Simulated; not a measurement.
# What a trial cell of NiSe3 relaxes into

The calculation used an electronic-structure code, DFT PBE, scalar-relativistic, plane waves, PAW. Cutoff 420 eV, Γ-centred k mesh, Gaussian smearing, collinear spin, first started from parallel moments.

NiSe3 was placed on the Cu3Au (L1_2) structure type (Pm-3m, No. 221), with Ni in place of Au, Se in place of Cu, at a guessed volume.

```
Ni Se
1.0
     4.41583    0.00000    0.00000
     0.00000    4.41583    0.00000
     0.00000    0.00000    4.41583
Ni Se
1 3
Cartesian
  0.0000 0.0000 0.0000
  0.0000 2.2079 2.2079
  2.2079 0.0000 2.2079
  2.2079 2.2079 0.0000
```

Cell and atoms relax at zero pressure; the relaxation can't lower the symmetry of the start. After a coarse first stage the cell is made exact in the group found at 0.06 Å.

The zero of energy is the elements' standard structures at the same level; no fitted shifts are applied.

Question: What does it relax into?

Answer: It keeps Pm-3m (No. 221). The result has the Cu3Au (L1_2) structure. Conventional cell: a = 4.192 Å. Around Ni lie 12 Se at 2.96 Å; around Se lie 4 Ni at 2.96 Å and 8 Se at 2.96 Å.

Space group Pm-3m (No. 221). a = 4.192 Å, b = 4.192 Å, c = 4.192 Å, α = 90.00°, β = 90.00°, γ = 90.00°
| atom | site | symmetry | x | y | z |
| --- | --- | --- | --- | --- | --- |
| Ni | 1a | m-3m | 0.0000 | 0.0000 | 0.0000 |
| Se | 3c | 4/mm.m | 0.0000 | 0.5000 | 0.5000 |

Question: What are its volume, energy, gap and moment?

Answer: The volume per atom is 18.41 Å³ and the density is 6.66 g/cm³. The energy over the elements is 0.73 eV/atom and the gap on the 12×12×12 mesh is 0 eV (a metal). The net moment per atom is 0.08 μB and the largest site moment is 0.29 μB.

The final run used a 12×12×12 mesh on its 4-atom cell and 0.10 eV smearing. For metals, differences of a few meV/atom aren't resolved. Symmetry constrained the relaxation, so the result can be a saddle point.

Cost: 3 runs of about 2.4 core-minutes in all, on AMD EPYC 7B13 (Zen 3) (shared hosts).